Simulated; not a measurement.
# Checking a converged run of LaTiO3

System: LaTiO3, a test cell of our own (not relaxed); the cell holds 20 atoms.

These are results of an electronic-structure code, DFT, PBE, PAW (an earlier, harder data set), plane waves, scalar-relativistic, not measurements.

```yaml
crystal:
  lattice:
    - [5.6336, 0.0, 0.0]
    - [0.0, 5.6156, 0.0]
    - [0.0, 0.0, 7.9145]
  atoms:
    - { symbol: La, position: [0.00438916, 0.94668986, 0.75198324] }
    - { symbol: La, position: [0.49187651, 0.45532761, 0.24575388] }
    - { symbol: La, position: [0.50937589, 0.55427983, 0.75374463] }
    - { symbol: La, position: [0.99257438, 0.04806321, 0.24602517] }
    - { symbol: O, position: [0.08725305, 0.49341917, 0.24852016] }
    - { symbol: O, position: [0.21548793, 0.20381028, 0.53997982] }
    - { symbol: O, position: [0.21185761, 0.21240835, 0.96015036] }
    - { symbol: O, position: [0.2931226, 0.70544348, 0.54530941] }
    - { symbol: O, position: [0.29586612, 0.71153303, 0.95786968] }
    - { symbol: O, position: [0.42391676, 0.99498502, 0.75236417] }
    - { symbol: O, position: [0.58547621, 0.00662113, 0.24854604] }
    - { symbol: O, position: [0.71481171, 0.2944867, 0.03883298] }
    - { symbol: O, position: [0.70556322, 0.29466529, 0.45913048] }
    - { symbol: O, position: [0.79553223, 0.79823287, 0.04607396] }
    - { symbol: O, position: [0.78378957, 0.79264966, 0.45871322] }
    - { symbol: O, position: [0.91165723, 0.5130331, 0.7477109] }
    - { symbol: Ti, position: [0.99595769, 0.50064239, 0.00402786], spin: 1.0 }
    - { symbol: Ti, position: [0.00050291, 0.49335047, 0.49750401], spin: -1.0 }
    - { symbol: Ti, position: [0.50248082, 0.99318633, 0.00502333], spin: 1.0 }
    - { symbol: Ti, position: [0.5065567, 0.99519606, 0.50303048], spin: -1.0 }
hamiltonian:
  xc: pbe
  pseudopotentials: { kind: paw }
kpoints:
  mp_grid: { grid: [1, 1, 1], shift: [0, 0, 0] }
magnetization:
  spin_polarized: true
scf:
  occupations: { method: fermi_dirac }
  lower_state_search: standard
```

Settings in force: cutoff 930 eV, smearing width 0.1 eV; standard search for lower states.

The run converged after 93 iterations in all: ferromagnetic, site moments Ti17 -0.56, Ti18 -0.58, Ti19 -0.59, Ti20 -0.56 μB, total -3.86 μB per cell.

One k-point is far from converged for this cell: the case tests the SCF and predicts nothing for the material.

A semilocal functional without U tends to delocalise d and f electrons, and can give a metal where the real compound is an insulator.

Site moments are taken inside atomic spheres and don't add up to the total.

Q: Has the SCF ended in the lowest solution? If not, by how much is it too high?

A: None of the other runs went lower. It is the lowest of 2 states reached by 6 converged runs, and the next lies 6.0 meV/atom higher (ferrimagnetic, site moments Ti17 0.17, Ti18 -0.49, Ti19 0.40, Ti20 -0.49 μB, total -0.67 μB per cell). The run first closed 6.0 meV/atom higher, and its search went on from there. That doesn't prove a ground state. Only collinear orders within this cell were tried; the true ground state may need a larger cell. Sign patterns typed on Ti17 Ti18 Ti19 Ti20: +-+-; other orders that fit weren't typed. No run without spin polarisation was made.

Run times: 6 timed runs behind this (PBE single point; inputs of 20 atoms) took 46 s to 6.5 min of wall time each (median 2.1 min), on 2 threads (processor not recorded). The program was a development build.
